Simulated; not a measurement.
Relaxed sheet of CdTe (a trial structure of the honeycomb type), cell area A = 18.952 Å²:

```yaml
crystal:
  lattice:
    - [4.67806, 0.00000, 0.00000]
    - [-2.33903, 4.05132, 0.00000]
    - [0.00000, 0.00000, 28.00000]
  periodic: [true, true, false]
  atoms:
    - { symbol: Cd, position: [0.33333, 0.66667, 0.50959] }
    - { symbol: Te, position: [0.66667, 0.33333, 0.49041] }
```

The calculation used DFT PBE+D3(BJ), scalar-relativistic, plane waves, PAW. Settings: cutoff 420 eV, Γ-centred mesh 6×6×1 on the computed 2-atom cell, Gaussian smearing of 0.02 eV; no spin polarisation. The sheet is isolated along c (Coulomb cut-off).

Under biaxial strain, atoms relaxed, stress positive in compression; ΔE is the free energy at this smearing, of which the stress is the derivative:

```csv
strain (%),σxx (N/m),σyy (N/m),ΔE (meV/cell),thickness (Å)
-2,0.779,0.779,17.63,0.654
+2,-0.749,-0.749,17.94,0.435
```

(1) Which in-plane elastic constants follow from the stresses?

(2) Do the energies agree?

(3) The unstrained thickness between the outer atoms is 0.537 Å. How does it respond?

(4) The gap on the k mesh is 1.483 eV at −2 %, 1.293 eV unstrained and 1.090 eV at +2 %. What is its slope?

Results:

(1) With εxx = εyy = ε the tension along x is (C11 + C12)ε. The central difference gives C11 + C12 = (0.779 − (-0.749))/0.04 = 38.2 N/m and C22 + C12 = 38.2 N/m. The layer modulus for a change of area, (C11 + C22 + 2C12)/4, is 19.1 N/m.

(2) The second difference [ΔE(−ε) + ΔE(+ε)]/(A·ε²) = (17.63 + 17.94) meV/(18.952 Å² × 0.0004) × 16.02 N/m per eV/Å² = 75.2 N/m should equal C11 + C22 + 2C12 = 76.4 N/m; they differ by 1.6 %, so the two routes agree. The stress in compression and in tension differ in size because of the third-order constants.

(3) d ln t/dε = (0.435 − 0.654)/(0.537 × 0.04) = -10.20: the sheet thins as it is stretched, as its bonds turn towards the plane.

(4) On the stretched side -101 meV a percent, on the compressed side -95 meV a percent.

The sheet is soft under biaxial load, with a layer modulus of 19.1 N/m, as expected for long, polar Cd–Te bonds and a buckled lattice that can partly flatten instead of stretching. Flattening takes up only part of the strain: the relaxed geometries show the Cd–Te bonds lengthening in tension and shortening in compression. The large relative change in thickness also reflects the small initial buckling, since a modest vertical displacement is a large fraction of 0.537 Å.

The gap narrows steadily from compression to tension. This probably reflects a conduction-band edge of antibonding Cd s and Te s character, which falls as the bonds lengthen, above a valence edge mainly of Te p character. The accompanying change in buckling also alters the s–p mixing, so the slope belongs to the relaxed sheet and not to bond stretching alone.

Equal biaxial strain fixes only the sum of C11 and C12, leaving the shear stiffness, and with it the sheet's elastic stability, undetermined.

Wall times with 2 atoms in the input, where recorded: PBE+D3(BJ) relaxation (5 runs), 40 to 57 s each on one thread of Arm Neoverse V1; PBE+D3(BJ) cell relaxation, 2.2 min on one thread of AMD EPYC 7571. Launch command: `dft run input.yaml --threads 1 --pin off --max-ram 2560MiB --backend cpu --events-out ev --progress --plain --runs-dir out`. The times give a sense of scale, and aren't a controlled comparison. The hosts were shared, and the program was a development build.
